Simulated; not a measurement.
## Energy ranking of Cu₃Mo₂ structures

Computed with DFT PBE, scalar-relativistic, plane waves, PAW. All cells share a 420 eV cutoff and Γ-centred k meshes spaced at most about 0.3 Å⁻¹ (about 0.25 or finer for metals, 2π included). No spin polarisation.

The zero of energy is the elements' standard structures at the same level; no fitted shifts are applied.

All energies are static (0 K, no zero-point motion). Larger cells and other orderings weren't all tried, so the list isn't exhaustive.

Invented guesses were relaxed alike, and ends that match in structure were merged. ΔE counts from the first row. Coordination counts all near atoms (those within 1.25 times the shortest distance at each site; a plus sign parts nearer from farther groups; a slash parts the counts of unlike sites). The ends were matched against large subsets of the Crystallography Open Database and the Materials Project, so a missing match doesn't prove that a structure is unreported.

```csv
#,reached from,type and space group,atoms,Å³/atom,coordination,ΔE (meV/atom),gap on mesh (eV),in databases
1,a cell proposed by chemical analogy,Cmme (No. 67),10,13.8,"Cu 12, Mo 14/8+6",0,0.00,no match
2,a cell proposed by chemical analogy,P-3m1 (No. 164),10,13.9,"Cu 12, Mo 12",118,0.00,no match
3,a cell proposed by chemical analogy,I4/mmm (No. 139),5,13.9,"Cu 10/10+4, Mo 10+4",130,0.00,no match
```

The lowest: Space group Cmme (No. 67), orthorhombic, a = 3.191 Å, b = 4.198 Å, c = 20.549 Å. Around Cu on its first site lie 4 Cu at 2.47 Å, 4 Cu at 2.64 Å, 4 Cu at 2.82 Å and 2 Cu at 3.19 Å; Cu on its second site has 4 Cu at 2.47–2.48 Å, 4 Cu at 2.64 Å, 4 Cu at 2.82–2.83 Å and 2 Cu at 3.19 Å; around Cu on its third site lie 2 Cu at 2.48 Å, 4 Cu at 2.64 Å, 2 Mo at 2.65 Å, 2 Cu at 2.83 Å, 2 Mo at 2.98 Å and 2 Cu at 3.19 Å; around Mo on its first site lie 8 Mo at 2.64–2.79 Å and 6 Mo at 3.09–3.19 Å; around Mo on its second site lie 6 Mo at 2.64–2.78 Å, 2 Cu at 2.65 Å, 2 Cu at 2.98 Å and 4 Mo at 3.09–3.19 Å. Its energy over the elements is +0.11 eV/atom. The separate elements lie lower, so it is unstable against them. An observed structure of this formula, if there is one, may be missing.

```
CELL_PARAMETERS angstrom
1.59554 -2.09881 0.00000
1.59554 2.09881 0.00000
0.00000 0.00000 20.54923
ATOMIC_POSITIONS crystal
Cu 0.25000 0.75000 0.04587
Cu 0.75000 0.25000 0.13772
Cu 0.25000 0.75000 0.23037
Cu 0.75000 0.25000 0.95413
Cu 0.75000 0.25000 0.76963
Cu 0.25000 0.75000 0.86228
Mo 0.25000 0.75000 0.44417
Mo 0.75000 0.25000 0.33357
Mo 0.75000 0.25000 0.55583
Mo 0.25000 0.75000 0.66643
```

The second: Space group P-3m1 (No. 164), trigonal, a = 2.702 Å, c = 21.985 Å. Around Cu on its first site lie 12 Cu at 2.55–2.70 Å; around Cu on its second site lie 9 Cu at 2.56–2.70 Å and 3 Mo at 2.73 Å; around Cu on its third site lie 6 Cu at 2.54–2.55 Å and 6 Cu at 2.70 Å; Mo on its first site is surrounded by 6 Mo at 2.70 Å, 3 Cu at 2.73 Å and 3 Mo at 2.92 Å; 1 more site not described. Counting all near atoms, the first has Cu 12, Mo 14/8+6 and the second has Cu 12, Mo 12. Cells relaxed within their symmetry can be saddle points.

```yaml
crystal:
  lattice:
    - [2.70174, 0.00000, 0.00000]
    - [-1.35087, 2.33977, 0.00000]
    - [0.00000, 0.00000, 21.98464]
  atoms:
    - { symbol: Cu, position: [0.00000, 0.00000, 0.86286] }
    - { symbol: Cu, position: [0.33333, 0.66667, 0.77075] }
    - { symbol: Cu, position: [0.33333, 0.66667, 0.04558] }
    - { symbol: Cu, position: [0.00000, 0.00000, 0.13714] }
    - { symbol: Cu, position: [0.66667, 0.33333, 0.22925] }
    - { symbol: Cu, position: [0.66667, 0.33333, 0.95442] }
    - { symbol: Mo, position: [0.33333, 0.66667, 0.33144] }
    - { symbol: Mo, position: [0.66667, 0.33333, 0.44379] }
    - { symbol: Mo, position: [0.33333, 0.66667, 0.55621] }
    - { symbol: Mo, position: [0.66667, 0.33333, 0.66856] }
```

Some structure types and database cells were kept out of the candidates from the start, so a known form may be missing.
